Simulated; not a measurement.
**Al: rattling a relaxed structure**

Level of theory: DFT PBE, scalar-relativistic, plane waves, PAW. Settings: cutoff 420 eV, Γ-centred mesh 18×18×6 on the computed 4-atom cell, Gaussian smearing of 0.10 eV; no spin polarisation.

The cell below (4 atoms, C2/m (No. 12)) is relaxed within its symmetry. It is a trial structure, and others of Al can lie lower.

```xyz
4
Lattice="2.4837 -1.4307 0.0473 2.4837 1.4307 0.0473 -1.8210 0.0000 9.2996" Properties=species:S:1:pos:R:3 pbc="T T T"
Al    0.8064    0.0000    1.1707
Al    2.3400    0.0000    8.2234
Al    0.7266    0.0000    5.8606
Al    2.4198    0.0000    3.5336
```

For the test a repeat of it with 8 atoms was strained at random by about 1.5 %, the atoms were moved at random (σ = 0.05 Å), and all was relaxed without symmetry on a coarse k mesh with 0.1 eV smearing.

The k mesh leaves about 4 meV/atom of noise in metals.

(1) Is the structure stable against such a distortion?

Answers

(1) It returns to R-3m (No. 166), within 1 meV/atom of the start's energy. So it is a local minimum, stable against the distortions that fit this cell and this draw; softer or longer ones aren't excluded.

Wall times, where recorded: PBE single point (8 atoms), 13 s; PBE cell relaxation (2 runs, 4 to 8 atoms), 87 s to 3.3 min each. They ran on one thread (processor not recorded). The times give a sense of scale, and aren't a controlled comparison. The program was a development build.
